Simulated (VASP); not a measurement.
# SnS in VASP 6.6.1, single-point calculation

INCAR

```
SIGMA = 0.02
IBRION = -1
METAGGA = TPSS
NSW = 0
NELM = 120
PREC = Single
NBANDS = 17
LREAL = .FALSE.
LASPH = .TRUE.
LWAVE = .FALSE.
EDIFF = 1E-7
ISMEAR = -1
ENCUT = 300
LCHARG = .FALSE.
ISIF = 2
```

KPOINTS

```
KPOINTS created by Atomic Simulation Environment
0
Gamma
8 8 8
0 0 0
```

POSCAR

```
Sn S
 1.0000000000000000
     0.0000000000000000    3.3583901554000000    3.3583901554000000
     3.3583901554000000    0.0000000000000000    3.3583901554000000
     3.3583901554000000    3.3583901554000000    0.0000000000000000
 Sn  S
   1   1
Cartesian
  0.0000000000000000  0.0000000000000000  0.0000000000000000
  1.6791950776999998  1.6791950776999998  1.6791950776999998
```

The recommended PBE PAW datasets give the neutral cell 20 valence electrons.

Command

```
mpirun -np 1 vasp_std
```

How does this run end, and what does it give?

It converged. Results: gap between bands v and c on the k mesh 0.58 eV; least direct gap on the k mesh 1.03 eV; pressure -3.0 GPa. Band v is the last that the valence electrons fill when counted band by band, and c is the next.

OSZICAR

```
N       E                     dE             d eps       ncg     rms          rms(c)
DAV:   1     0.964303417195E+02    0.96430E+02   -0.76798E+03   987   0.912E+02
DAV:   2    -0.960373999172E+01   -0.10603E+03   -0.10295E+03  1110   0.247E+02
DAV:   3    -0.202098671885E+02   -0.10606E+02   -0.10559E+02  1155   0.830E+01
DAV:   4    -0.204455716642E+02   -0.23570E+00   -0.23560E+00  1165   0.142E+01
DAV:   5    -0.204504018485E+02   -0.48302E-02   -0.48299E-02  1261   0.188E+00    0.614E+00
DAV:   6    -0.214661011345E+02   -0.10157E+01   -0.25994E+00   995   0.142E+01    0.216E+00
DAV:   7    -0.214514411633E+02    0.14660E-01   -0.14917E+00  1264   0.434E+00    0.197E+00
DAV:   8    -0.214268384529E+02    0.24603E-01   -0.15793E-01  1194   0.206E+00    0.136E+00
DAV:   9    -0.214260923069E+02    0.74615E-03   -0.13093E-02  1324   0.630E-01    0.101E+00
DAV:  10    -0.214314703965E+02   -0.53781E-02   -0.51567E-02  1132   0.157E+00    0.201E-01
DAV:  11    -0.214321608308E+02   -0.69043E-03   -0.24417E-03  1144   0.333E-01    0.202E-01
DAV:  12    -0.214327062885E+02   -0.54546E-03   -0.13451E-03  1016   0.317E-01    0.582E-02
DAV:  13    -0.214332022696E+02   -0.49598E-03   -0.97961E-04  1094   0.193E-01    0.242E-02
DAV:  14    -0.214333007935E+02   -0.98524E-04   -0.34312E-04  1001   0.102E-01    0.241E-02
DAV:  15    -0.214333019009E+02   -0.11074E-05   -0.30915E-05  1172   0.394E-02    0.659E-03
DAV:  16    -0.214333047855E+02   -0.28845E-05   -0.10995E-05  1012   0.182E-02    0.126E-03
DAV:  17    -0.214333054059E+02   -0.62042E-06   -0.15502E-06  1110   0.665E-03    0.154E-03
DAV:  18    -0.214333056091E+02   -0.20328E-06   -0.20525E-07  1005   0.262E-03    0.265E-04
DAV:  19    -0.214333056526E+02   -0.43464E-07   -0.49863E-08   914   0.123E-03
   1 F= -.21433306E+02 E0= -.21433306E+02  d E =-.525068E-08
```

On sound settings PBE gives a gap of 0.44 eV on its mesh and a pressure of -2.6 GPa for the intended cell.

Time and hardware: the VASP run behind this (2 atoms in its input) took 40 s (wall time) on one MPI rank of Intel Xeon 6975P-C. The host was shared with other jobs.
